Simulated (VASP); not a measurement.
From an unnamed-code input to VASP: RbCl (strained rocksalt)

Unnamed-code input

```yaml
crystal:
  lattice:
    - [0.0, 3.3058128186, 3.3058128186]
    - [3.3719290749, 0.0, 3.3058128186]
    - [3.3719290749, 3.3058128186, 0.0]
  atoms:
    - { symbol: Rb, position: [0.0, 0.0, 0.0] }
    - { symbol: Cl, position: [0.5, 0.5, 0.5] }
kpoints:
  mp_grid: { grid: [6, 6, 6] }
  band_path:
    path:
      - [0.0, 0.0, 0.0]
      - [0.5, 0.0, 0.5]
      - [0.625, 0.25, 0.625]
      - [0.375, 0.375, 0.75]
      - [0.5, 0.5, 0.5]
      - [0.5, 0.25, 0.75]
    npoints: 1
hamiltonian:
  xc: r2scan
scf:
  occupations: { method: fixed }
  n_extra_bands: 4
output:
  forces: true
  stress: true
  eigenvalues: true
```

Task: Which VASP files do the same job?

Result: 

INCAR

```
NBANDS = 15
ALGO = Normal
ENCUT = 520
LELF = .TRUE.
NSW = 0
NELM = 120
SIGMA = 0.01
LASPH = .TRUE.
PREC = Accurate
LWAVE = .FALSE.
LCHARG = .TRUE.
EDIFF = 1E-7
ISIF = 2
METAGGA = R2SCAN
LREAL = .FALSE.
IBRION = -1
ISMEAR = 0
```

KPOINTS

```
KPOINTS created by Atomic Simulation Environment
0
Gamma
6 6 6
0 0 0
```

KPOINTS_OPT

```
special points
6
Reciprocal
0.0000000000 0.0000000000 0.0000000000 1
0.5000000000 0.0000000000 0.5000000000 1
0.6250000000 0.2500000000 0.6250000000 1
0.3750000000 0.3750000000 0.7500000000 1
0.5000000000 0.5000000000 0.5000000000 1
0.5000000000 0.2500000000 0.7500000000 1
```

POSCAR

```
Rb Cl
 1.0000000000000000
     0.0000000000000000    3.3058128186000002    3.3058128186000002
     3.3719290749000002    0.0000000000000000    3.3058128186000002
     3.3719290749000002    3.3058128186000002    0.0000000000000000
 Rb  Cl
   1   1
Cartesian
  0.0000000000000000  0.0000000000000000  0.0000000000000000
  3.3719290749000002  3.3058128185999998  3.3058128185999998
```

VASP ran with the recommended PBE PAW datasets (16 valence electrons in the cell). Other inputs would serve too.

|  | unnamed code | VASP |
| --- | --- | --- |
| gap between bands v and c | 5.48 eV | 5.48 eV |
| least direct gap | 5.48 eV | 5.48 eV |
| pressure | -0.3 GPa | -0.3 GPa |

Each program uses its own PAW datasets. VASP's cell holds 16 valence electrons and the unnamed code's 16. The unnamed code's stress includes a Pulay correction; VASP's doesn't.

Timing: the r2SCAN single point behind this (2 atoms in its input) took 89 s (wall time) on one MPI rank of Intel Xeon Platinum 8488C. Launch command: `mpirun -np 1 vasp_std`. The host was shared with other jobs.
